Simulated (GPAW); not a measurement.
Set up this calculation in GPAW 26.7.0, as an ASE script.

* Task: band structure
* Functional: BLYP
* Potentials or basis: PAW data sets generated in the run's folder for this functional
* Cutoff: 800 eV
* Basis: pw
* k mesh: 6 × 6 × 3
* Occupations: fermi-dirac, width 0.05 eV
* Spin: no spin polarisation
* Eigensolver: davidson
* Maxiter: 150
* Band path: GMKGALHA,LM,KH
* Band points: 80

The structure of CuO lies in POSCAR:

```
CuO
1.0
    3.2880244267      0.0000000000      0.0000000000
   -1.6440122134      2.8475126818      0.0000000000
    0.0000000000      0.0000000000      5.3850248600
Cu O
2 2
Direct
    0.6666666667      0.3333333333      0.0000000000
    0.3333333333      0.6666666667      0.5000000000
    0.6666666667      0.3333333333      0.6252000000
    0.3333333333      0.6666666667      0.1252000000
```

Measurements of this composition are mostly on another form, of space group No. 15.

The input as run:

run.py

```python
from ase.dft.bandgap import bandgap
from ase.io import read, write
from ase.units import GPa
from gpaw import GPAW, PW, setup_paths

setup_paths.insert(0, '.')

atoms = read('POSCAR')

calc = GPAW(mode=PW(800),
            xc='BLYP',
            kpts={'size': (6, 6, 3), 'gamma': True},
            occupations={'name': 'fermi-dirac', 'width': 0.05},
            nbands=33,
            convergence={'density': 1e-05, 'energy': 1e-05},
            eigensolver='davidson',
            maxiter=150,
            txt='gpaw.txt')
atoms.calc = calc
energy = atoms.get_potential_energy()
forces = atoms.get_forces()
stress = atoms.get_stress()
calc.write('gs.gpw')
write('result.traj', atoms)
print(f'Energy: {energy:.6f} eV')
print('Forces (eV/A):')
print(forces.round(4))
print('Stress (GPa):', (stress / GPa).round(3))
print('Fermi level:', round(calc.get_fermi_level(), 4), 'eV')
print(f'Gap: {bandgap(calc)[0]:.4f} eV, direct: {bandgap(calc, direct=True)[0]:.4f} eV')

path = atoms.cell.bandpath('GMKGALHA,LM,KH', npoints=80, eps=1e-4)
bs_calc = calc.fixed_density(kpts=path, symmetry='off', nbands=48,
                             convergence={'bands': 'CBM+6.0', 'eigenstates': 1e-6}, txt='bands.txt')
bs = bs_calc.band_structure()
bs.write('bs.json')
print(f'Gap on the path: {bandgap(bs_calc)[0]:.4f} eV')
```

Potentials or basis: PAW data sets generated in the run's folder for this functional, pw.

Launch:

```bash
$ gpaw-setup -f BLYP Cu O
$ OMP_NUM_THREADS=1 python run.py
```

Results of the run:

```json
{
 "Pressure": "-4.8 GPa",
 "Largest force": "0.044 eV/Å",
 "Band gap along the path": "none (metal or under the smearing width)"
}
```

Caveat: the k mesh is coarse (spacing up to 0.39 Å⁻¹), so the values aren't converged; with this Cu data set, volumes or pressures lay over 1.5 % or 2 GPa off other programs in two to four cells of ten; the run has no spin polarisation; semilocal functionals often make such compounds metallic where correlation or magnetic order opens a gap, which also shifts bond lengths.

Run time: 2.5 min on 1 thread of Arm Neoverse V1 (shared host), peak memory 0.42 GiB.
